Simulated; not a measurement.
Level of theory: DFT PBE, scalar-relativistic, plane waves, PAW. All cells share a 420 eV cutoff and Γ-centred k meshes spaced at most about 0.3 Å⁻¹ (about 0.25 or finer for metals, 2π included). Spin is collinear in cells that carry moments; the others ran without spin or lost their moments.

These are static total energies at zero pressure.

Compare these two cells of CaRu2O4, each relaxed at this level.

A. (parallel moments up to 0.7 μB)

```xyz
14
Lattice="0.0000 4.4697 4.4697 4.4697 0.0000 4.4697 4.4697 4.4697 0.0000" Properties=species:S:1:pos:R:3 pbc="T T T"
Ca    4.4697    4.4697    4.4697
Ca    6.7046    6.7046    6.7046
Ru    1.1174    1.1174    1.1174
Ru    1.1174    3.3523    3.3523
Ru    3.3523    1.1174    3.3523
Ru    3.3523    3.3523    1.1174
O     5.4269    7.9823    5.4269
O     3.1921    5.7474    5.7474
O     5.4269    5.4269    7.9823
O     5.7474    3.1921    5.7474
O     7.9823    5.4269    5.4269
O     5.7474    5.7474    3.1921
O     3.1921    3.1921    3.1921
O     7.9823    7.9823    7.9823
```

B. (no moments)

```xyz
14
Lattice="4.9527 0.0000 0.0000 0.0000 6.3658 0.0000 -1.2562 0.0000 5.5685" Properties=species:S:1:pos:R:3 pbc="T T T"
Ca    3.2974    3.1508    0.0089
Ca    0.3991    6.3337    5.5596
Ru    1.6655    3.1153    2.7064
Ru    2.0310    6.2982    2.8621
Ru    4.1879    4.8430    2.7754
Ru   -0.4914    1.6602    2.7931
O     2.4654    4.7057    1.5988
O     2.6942    1.5699    1.6721
O     1.0023    4.7527    3.8964
O     1.2311    1.5228    3.9697
O     0.2951    6.3474    1.8261
O    -0.0542    3.3133    1.5985
O     3.4014    3.1646    3.7424
O     3.7506    0.1304    3.9700
```

Question: Which is lower in energy, and by how much?

Answer: B is lower, by 83 meV/atom. A has the spinel type, space group Fd-3m (No. 227), 12.8 Å³/atom and no gap on its mesh; B has space group P2_1 (No. 4), 12.5 Å³/atom and a gap of 0.23 eV. Counting O atoms around Ca and Ru (those within 1.25 times the shortest such distance or 1.15 times the sum of covalent radii, 1.27 where that leaves under three), A has Ca 4, Ru 6 and B has Ca 6, Ru 6. Their magnetic states differ too. Origin: A, invented; B, invented, then shaken at random and relaxed again.

Kohn–Sham gaps at this level usually fall short of measured ones. Another magnetic order may lie lower. Cells relaxed within their symmetry can be saddle points.
